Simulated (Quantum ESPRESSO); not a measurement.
Wanted: the native input for a Quantum ESPRESSO 7.5 run.

```
Task                : single point
Functional          : rev-vdW-DF2
Potentials or basis : SPMS 1.0 PBE
Cutoff              : 639 eV
Density cutoff      : 2558 eV
k mesh              : 8 × 8 × 5
Occupations         : fermi-dirac, width 0.05 eV
Spin                : no spin polarisation
Mixing beta         : 0.5
Most SCF iterations : 120
SCF threshold       : 8e-10 Ry
```

Si3S:

```
Si S
1.0
     3.78170    0.00000    0.00000
    -1.89085    3.27505    0.00000
     0.00000    0.00000    6.19457
Si S
3 1
Direct
  0.31868 0.00000 0.63732
  0.00000 0.31868 0.63732
  0.68132 0.68132 0.63732
  0.00000 0.00000 0.87832
```

The cell was built by a generator and needn't be a form met in nature.

These files were run (other wordings do the same):

pw.in

```
&CONTROL
  calculation = 'scf'
  prefix = 'pwscf'
  outdir = './tmp'
  pseudo_dir = './pseudo'
  tprnfor = .true.
  tstress = .true.
  disk_io = 'nowf'
/
&SYSTEM
  ibrav = 0
  nat = 4
  ntyp = 2
  ecutwfc = 47
  nbnd = 15
  input_dft = 'vdw-df2-b86r'
  occupations = 'smearing'
  smearing = 'fd'
  degauss = 0.00367493
/
&ELECTRONS
  conv_thr = 8d-10
  electron_maxstep = 120
  mixing_beta = 0.5
/
ATOMIC_SPECIES
Si    28.0850 14_Si_4_1.9_1.9_pbe_n_v1.0.upf
S     32.0600 16_S_6_1.8_1.9_pbe_n_v1.0.upf
CELL_PARAMETERS angstrom
   3.7817031500    0.0000000000    0.0000000000
  -1.8908515800    3.2750510000    0.0000000000
   0.0000000000    0.0000000000    6.1945718800
ATOMIC_POSITIONS crystal
Si     0.3186794300    0.0000000000    0.6373158700
Si     0.0000000000    0.3186794300    0.6373158700
Si     0.6813205700    0.6813205700    0.6373158700
S      0.0000000000    0.0000000000    0.8783203800
K_POINTS automatic
8 8 5 0 0 0
```

Potentials or basis: SPMS 1.0 PBE.

Run with:

```bash
$ OMP_NUM_THREADS=1 pw.x -in pw.in > pw.out
```

It gave:

- Pressure: 60.5 GPa
- Largest force: 14.850 eV/Å
- Band gap on the k mesh: none (metal or under the smearing width)

Caveat: the potentials were made for another functional, which shifts forces and pressure; the pressure on the cell as given is tens of GPa.

Run time: 81 s on 1 thread of AMD EPYC 9R45 96-Core Processor (Zen 5) (shared host), peak memory 0.11 GiB.
